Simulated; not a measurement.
A relaxed cell of ScAl5N6 is given with its symmetry left out. The cell was found from a structure generator's guess, not taken from experiment.

The calculation used DFT PBE, scalar-relativistic, plane waves, PAW. Cutoff 420 eV, Γ-centred mesh, Gaussian smearing, no spin polarisation.

```yaml
crystal:
  lattice:
    - [2.96012, 0.00000, 0.00000]
    - [0.00000, 2.96012, 0.00000]
    - [0.00000, 0.00000, 12.39007]
  atoms:
    - { symbol: Sc, position: [0.50000, 0.50000, 0.50000] }
    - { symbol: Al, position: [0.00000, 0.00000, 0.67740] }
    - { symbol: Al, position: [0.50000, 0.50000, 0.83932] }
    - { symbol: Al, position: [0.00000, 0.00000, 0.00000] }
    - { symbol: Al, position: [0.50000, 0.50000, 0.16068] }
    - { symbol: Al, position: [0.00000, 0.00000, 0.32260] }
    - { symbol: N, position: [0.00000, 0.00000, 0.83890] }
    - { symbol: N, position: [0.50000, 0.50000, 0.00000] }
    - { symbol: N, position: [0.00000, 0.00000, 0.16110] }
    - { symbol: N, position: [0.50000, 0.50000, 0.32092] }
    - { symbol: N, position: [0.00000, 0.00000, 0.50000] }
    - { symbol: N, position: [0.50000, 0.50000, 0.67908] }
```

Formation energies are uncorrected and refer to the elements' standard structures at the same level (N₂ as a molecule).

Task: Find its symmetry and describe it.

Result: P4/mmm (No. 123), with Sc and Al ordered on rock salt sites. Conventional cell: a = 2.960 Å, c = 12.390 Å. Around Sc lie 4 N at 2.09 Å, 2 N at 2.22 Å, 4 Sc at 2.96 Å and 8 Al at 3.04 Å; around Al on a site of symmetry 4mm lie 6 N at 2.00–2.20 Å, 8 Al at 2.90–2.96 Å and 4 Sc at 3.04 Å; Al on a second site of symmetry 4mm has 6 N at 1.99–2.09 Å; around N on a site of symmetry 4mm lie 6 Al at 2.00–2.09 Å; 4 more sites not described.

Task: What is its formation energy per atom?

Result: −1.238 eV/atom.

Task: Is it a metal?

Result: No, the gap on the 10×10×4 mesh is 0.74 eV.

The last run used a 10×10×4 mesh (in the run's order of axes) for its 12-atom cell and Gaussian smearing of 0.02 eV. Kohn–Sham gaps at this level usually fall short of measured ones. Symmetry constrained the relaxation, so the result can be a saddle point. Another cell of ScAl5N6 relaxed alike, in P-3m1, lies 22 meV/atom lower, so this cell isn't the stable form at this level.

Wall-clock times with 12 atoms in the input, where recorded: PBE single point, 14 s; PBE cell relaxation (3 runs), 82 s to 2.5 min each. They ran on one thread of Intel Xeon at 2.5 GHz (Skylake/Cascade Lake). Launch command: `dft run input.yaml --threads 1 --pin off --max-ram 2560MiB --backend cpu --events-out ev --progress --plain --runs-dir out`. Each time covers all that its run computed. The hosts were shared with other jobs. The program was a development build.
